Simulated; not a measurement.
A single-point calculation of MgTe in the rocksalt structure with a plane-wave code, at the level r2SCAN. The cell was relaxed with r2SCAN and then strained (xy shear, engineering strain (angle) -5.0 %), with the atoms relaxed again with r2SCAN; k points keep the names of the unstrained zone.

Input (YAML):
```yaml
crystal:
  lattice:
    - [-0.074385107, 2.9754042787, 2.9754042787]
    - [2.9754042787, -0.074385107, 2.9754042787]
    - [2.9010191717, 2.9010191717, 0.0]
  atoms:
    - { symbol: Mg, position: [0.0, 0.0, 0.0] }
    - { symbol: Te, position: [0.5, 0.5, 0.5] }
kpoints:
  mp_grid: { grid: [8, 8, 8] }
  band_path:
    path:
      - [0.0, 0.0, 0.0]
      - [0.5, 0.0, 0.5]
      - [0.625, 0.25, 0.625]
      - [0.375, 0.375, 0.75]
      - [0.5, 0.5, 0.5]
      - [0.5, 0.25, 0.75]
      - [0.5, 0.5, 0.0]
    npoints: 1
hamiltonian:
  xc: r2scan
scf:
  occupations: { method: fixed }
  n_extra_bands: 4
output:
  forces: true
  stress: true
  eigenvalues: true
```

Command: `dft run input.yaml --threads 4 --pin off --max-ram 4608MiB --backend cpu --events-out ev --progress --plain --runs-dir out`. It took 7.3 s on 4 threads of Intel(R) Xeon(R) Processor @ 2.50GHz (Skylake/Cascade Lake), with other jobs on the host; peak host memory 0.56 GiB.

The output, standing remarks left out:
```
Pseudopotential: Mg, paw, valence charge 10, recommended cutoff 500 eV (meta_gga)
Pseudopotential: Te, paw, valence charge 16, recommended cutoff 500 eV (meta_gga)
Functional definition: r2SCAN
Crystal: 2 atoms, lattice volume = 52.650 Å³
Basis set: ecut = 500 eV, 1327 PW (Γ)
Bands: 17, of which v1, the nominal top of the filled ones, is band 13 counted from 1 (12 counted from 0)
Symmetry: 8 space group operations
Space group: Immm (ITA 71)
k-points: 95 of 512
SCF iter   1: HF=-8923.158429 eV  Δρ=5.29e-3  dr2=6.87e-3
preconditioner: auto → none  [insulator: Δε(μ)=0.609 eV  ℏωp=14.5 eV]
SCF iter   2: HF=-8923.193059 eV  Δρ=2.14e-3  dr2=2.43e-3
SCF iter   3: HF=-8923.193652 eV  Δρ=5.70e-4  dr2=2.25e-4
SCF iter   4: HF=-8923.193591 eV  Δρ=1.86e-4  dr2=8.64e-6
SCF iter   5: HF=-8923.193598 eV  Δρ=3.55e-5  dr2=5.59e-7
SCF iter   6: HF=-8923.193598 eV  Δρ=4.55e-6  dr2=2.11e-8
SCF 1 converged in 6 iterations: F = -8923.193598 eV  dr2 = 2.11e-8
SCF converged after 6 iterations
Free energy (F): -8923.193598 eV
Fermi energy:    7.739094 eV
--- Stress (GPa, compression-positive) ---
        0.049631       1.722380       0.000000
        1.722380       0.049631       0.000000
        0.000000       0.000000      -0.103296
  P = ⅓ Tr σ = -0.0013 GPa (-0.013 kbar)
--- Band table (eV; the first three rows and the last of 95) ---
  k-point 0: bands = […, -28.9236, -28.9201, -4.3121, 7.2282, 7.4619, 7.7391, 10.4989, 13.6626, 14.0640, 14.3827]
  k-point 1: bands = […, -28.9232, -28.9200, -4.1700, 6.4826, 7.1401, 7.4464, 11.2387, 13.8995, 14.0588, 14.2977]
  k-point 2: bands = […, -28.9221, -28.9196, -3.7821, 4.6871, 6.9535, 7.1918, 11.4606, 13.1852, 13.3809, 14.7308]
  k-point 94: bands = […, -28.9245, -28.9170, -2.7632, 3.3159, 5.3184, 5.9412, 8.4229, 11.1136, 18.4804, 18.5159]
```

The rows of the band table are 0: (0, 0, 0) = Γ, 1: (0, 0, 1/8), 2: (0, 0, 1/4), 94: (-1/2, -1/2, 0) = X.

The file bands.tsv (bands near the Fermi energy, numbered from 0, rounded):
```tsv
# k_distance	band_8	band_9	band_10	band_11	band_12	band_13	band_14	band_15	band_16
# fermi_ev = 7.739094
# [0, 0, 0] at k_distance = 0.000000
# [0.5, 0, 0.5] at k_distance = 1.056844
# [0.625, 0.25, 0.625] at k_distance = 1.430320
# [0.375, 0.375, 0.75] at k_distance = 2.066529
# [0.5, 0.5, 0.5] at k_distance = 2.718678
# [0.5, 0.25, 0.75] at k_distance = 3.465630
# [0.5, 0.5, 0] at k_distance = 5.067750
# levels_relative_to = fermi_ev
0.000	-36.659	-12.051	-0.511	-0.277	0.000	2.760	5.924	6.325	6.644
1.057	-36.658	-10.490	-4.422	-2.122	-2.116	0.736	3.314	10.467	10.738
1.430	-36.658	-10.497	-3.963	-3.640	-1.744	2.006	5.501	7.401	8.884
2.067	-36.657	-10.468	-3.943	-3.505	-2.014	1.762	5.940	7.325	9.036
2.719	-36.658	-10.793	-5.079	-1.002	-0.837	3.361	4.414	4.684	6.518
3.466	-36.657	-10.458	-3.554	-3.538	-2.933	3.457	5.539	6.753	6.938
5.068	-36.656	-10.502	-4.423	-2.421	-1.798	0.684	3.375	10.741	10.777
```
In order the rows are Γ, X, U, K, L, W, X.

With r2SCAN the valence top lies at Γ and the conduction bottom at X, 0.68 eV higher; the smallest vertical gap, at X, is 2.48 eV. The gap is the least over the mesh and the extra points. The mean stress is close to zero (0.00 GPa).

These are computed values for a spin-unpolarised cell that may be hypothetical; none is a measurement.

Spin-orbit coupling is left out, which matters wherever the heavy atoms make up the band edges.
